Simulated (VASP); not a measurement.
**A VASP 6.6.1 single-point calculation on Mg$_{2}$Sn**

INCAR

```
NBANDS = 16
EDIFF = 1E-7
LREAL = .FALSE.
GGA = PE
IBRION = -1
ISYM = 0
LWAVE = .FALSE.
ISMEAR = -1
NELM = 77
PREC = Accurate
LASPH = .TRUE.
ENCUT = 520
NSW = 0
ISIF = 2
SIGMA = 0.02
LCHARG = .FALSE.
```

KPOINTS

```
KPOINTS created by Atomic Simulation Environment
0
Gamma
4 4 4
0 0 0
```

POSCAR

```
Sn Mg
 1.0000000000000000
    -0.0968982723000000    3.3844350682000002    3.3844350682000002
     3.3844350682000002   -0.0968982723000000    3.3844350682000002
     3.3844350682000002    3.3844350682000002   -0.0968982723000000
 Sn  Mg
   1   2
Cartesian
 -0.0000000000000000 -0.0000000000000000 -0.0000000000000000
  1.6824047088464973  1.6824047088464973  1.6824047088464973
  4.9895671552535008  4.9895671552535008  4.9895671552535008
```

The recommended PBE PAW datasets give the neutral cell 18 valence electrons.

Command

```
mpirun -np 1 vasp_std
```

OSZICAR

```
N       E                     dE             d eps       ncg     rms          rms(c)
DAV:   1     0.952798178359E+02    0.95280E+02   -0.83451E+03  1168   0.114E+03
DAV:   2     0.164078054796E+00   -0.95116E+02   -0.92621E+02  1232   0.298E+02
DAV:   3    -0.735989946636E+01   -0.75240E+01   -0.74669E+01  1488   0.748E+01
DAV:   4    -0.755435579491E+01   -0.19446E+00   -0.19441E+00  1432   0.129E+01
DAV:   5    -0.756237701467E+01   -0.80212E-02   -0.80211E-02  1712   0.232E+00    0.326E+00
DAV:   6    -0.728836279617E+01    0.27401E+00   -0.26072E-01  1480   0.210E+00    0.173E+00
DAV:   7    -0.723350848605E+01    0.54854E-01   -0.16305E-01  1464   0.253E+00    0.558E-01
DAV:   8    -0.723570468986E+01   -0.21962E-02   -0.14877E-02  1472   0.145E+00    0.200E-01
DAV:   9    -0.723597072373E+01   -0.26603E-03   -0.76587E-04  1328   0.328E-01    0.578E-02
DAV:  10    -0.723606453866E+01   -0.93815E-04   -0.78090E-05  1496   0.587E-02    0.124E-02
DAV:  11    -0.723608061709E+01   -0.16078E-04   -0.15254E-05  1240   0.188E-02    0.458E-03
DAV:  12    -0.723608557111E+01   -0.49540E-05   -0.76899E-06  1232   0.150E-02    0.231E-03
DAV:  13    -0.723608555422E+01    0.16891E-07   -0.50689E-07  1472   0.354E-03
   1 F= -.72360856E+01 E0= -.72360526E+01  d E =-.658407E-04
```

From OUTCAR

```
k-points           NKPTS =     36   k-points in BZ     NKDIM =     36   number of bands    NBANDS=     16

   NELECT =      18.0000    total number of electrons

   dimension x,y,z NGX =    36 NGY =   36 NGZ =   36
   dimension x,y,z NGXF=    72 NGYF=   72 NGZF=   72

  energy-cutoff  :      520.00
  volume of cell :       80.86
      direct lattice vectors                 reciprocal lattice vectors
    -0.096898272  3.384435068  3.384435068    -0.141537267  0.145708998  0.145708998
     3.384435068 -0.096898272  3.384435068     0.145708998 -0.141537267  0.145708998
     3.384435068  3.384435068 -0.096898272     0.145708998  0.145708998 -0.141537267

 k-points in reciprocal lattice and weights: KPOINTS created by Atomic Simulation Env
   0.00000000  0.00000000  0.00000000       0.016
   0.25000000  0.00000000  0.00000000       0.031
   0.00000000  0.25000000  0.00000000       0.031
   0.00000000  0.00000000  0.25000000       0.031
   0.50000000  0.00000000  0.00000000       0.016
   0.00000000  0.50000000  0.00000000       0.016
   0.00000000  0.00000000  0.50000000       0.016
   0.25000000  0.25000000 -0.00000000       0.031
   ...

 E-fermi :   3.7984

 k-point     1 :       0.0000    0.0000    0.0000
  band No.  band energies     occupation
      1     -16.9684      2.00000
      2     -16.9684      2.00000
      3     -16.9655      2.00000
      4     -16.9330      2.00000
      5     -16.9330      2.00000
      6      -4.9229      2.00000
      7       3.9094      0.00774
      8       3.9094      0.00774
      9       4.1146      0.00000
     10       5.0547      0.00000
     11       5.9133      0.00000
     12       5.9133      0.00000
     13       6.4465      0.00000
     14       7.7268      0.00000
     15       9.3591      0.00000
     16       9.3591      0.00000

 k-point     2 :       0.2500    0.0000    0.0000
  band No.  band energies     occupation
      1     -16.9679      2.00000
      2     -16.9670      2.00000
      3     -16.9644      2.00000
      4     -16.9332      2.00000
      5     -16.9325      2.00000
      6      -4.4721      2.00000
      7       1.0462      2.00000
      8       3.4505      2.00000
      9       3.5844      1.99995
     10       4.9509      0.00000
     11       6.4979      0.00000
     12       6.6899      0.00000
     13       8.0364      0.00000
     14       8.2613      0.00000
     15       8.5328      0.00000
     16       8.8120      0.00000

 k-point     3 :       0.0000    0.2500    0.0000
  band No.  band energies     occupation
      1     -16.9679      2.00000
      2     -16.9670      2.00000
      3     -16.9644      2.00000
      4     -16.9332      2.00000
      5     -16.9325      2.00000
      6      -4.4721      2.00000
      7       1.0462      2.00000
      8       3.4505      2.00000
      9       3.5844      1.99995
     10       4.9509      0.00000
     11       6.4979      0.00000
     12       6.6899      0.00000
     13       8.0364      0.00000
     14       8.2613      0.00000
     15       8.5328      0.00000
     16       8.8120      0.00000

 ...

  Total       -0.4537023     -0.4537029     -0.4537014      0.3234411      0.3234434      0.3234426
  in kB       -8.9895117     -8.9895237     -8.9894953      6.4085579      6.4086037      6.4085887
  external PRESSURE =      -8.9895103 kB  Pullay stress =       0.0000000 kB

 POSITION                                       TOTAL-FORCE (eV/Angst)
 -----------------------------------------------------------------------------------
      0.00000      0.00000      0.00000        -0.000001      0.000000     -0.000000
      1.68240      1.68240      1.68240         0.015548      0.015548      0.015548
      4.98957      4.98957      4.98957        -0.015547     -0.015548     -0.015548
 -----------------------------------------------------------------------------------
    total drift:                               -0.000001      0.000001     -0.000001

  FREE ENERGIE OF THE ION-ELECTRON SYSTEM (eV)
  ---------------------------------------------------
  free  energy   TOTEN  =        -7.2360855542 eV

  energy  without entropy=       -7.2360197135  energy(sigma->0) =       -7.23605263
```

It converged. Results: gap between bands v and c on the k mesh -0.44 eV (bands overlap: a metal); least direct gap on the k mesh 0.94 eV; pressure -0.9 GPa; largest force 0.03 eV/Å. Band v is the last that the valence electrons fill when counted band by band, and c is the next.

These settings aren't sound, so the numbers aren't properties of the crystal.

On sound settings PBE gives a gap of -0.44 eV on its mesh and a pressure of -0.9 GPa for the intended cell.

The run took about 30 s on one core of a shared host (Intel Xeon Platinum 8488C) and held 0.22 GiB at most.
